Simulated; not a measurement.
# Stability checks on a candidate for YF3

The cell was found from a structure generator's guess, not taken from experiment.

The calculation used an electronic-structure code, DFT PBE, scalar-relativistic, plane waves, PAW. Settings of the last relaxation (8-atom cell): 420 eV, 6×6×6 k points, Gaussian smearing of 0.02 eV, no spin polarisation.

```cif
data_structure
_symmetry_space_group_name_H-M 'P 1'
_symmetry_Int_Tables_number 1
_cell_length_a 8.2679
_cell_length_b 5.9992
_cell_length_c 6.4279
_cell_angle_alpha 83.336
_cell_angle_beta 46.112
_cell_angle_gamma 50.552
_cell_volume 144.17
loop_
_atom_site_label
_atom_site_type_symbol
_atom_site_fract_x
_atom_site_fract_y
_atom_site_fract_z
_atom_site_occupancy
Y1 Y 0.99604 0.99604 0.00396 1
Y2 Y 0.24604 0.24604 0.25396 1
F1 F 0.54909 0.54909 0.45091 1
F2 F 0.15179 0.54981 0.04579 1
F3 F 0.99739 0.20421 0.70019 1
F4 F 0.20421 0.99739 0.09821 1
F5 F 0.54981 0.15179 0.25261 1
F6 F 0.79909 0.79909 0.70091 1
```

Energies over the elements count from the elements' standard structures at the same level (F₂ as a molecule), with no fitted energy shifts.

Q: These tests were run: energy against the elements; phonons on a 2×2×2 q mesh. What do they show?

A:

```json
{"test": "energy against the elements", "result": "−4.056 eV/atom"}
{"test": "phonons on a 2×2×2 q mesh", "result": "imaginary modes down to 25i cm⁻¹"}
```

It fails one test: phonons on a 2×2×2 q mesh. So it isn't even a local minimum.

The run for the phonons used a 6×6×6 k mesh.

Wall-clock times, where recorded: PBE single point (8 atoms), 2.9 s; PBE cell relaxation (2 runs, 8 atoms), 20 to 70 s each; PBE phonon run, 22 min. They ran on 4 threads of Arm Neoverse V2. Launch command: `dft run input.yaml --threads 4 --pin off --max-ram 8192MiB --backend cpu --events-out ev --progress --plain --runs-dir out`. The times give a sense of scale, and aren't a controlled comparison. The hosts were shared, so the times are rough. The program was a development build.
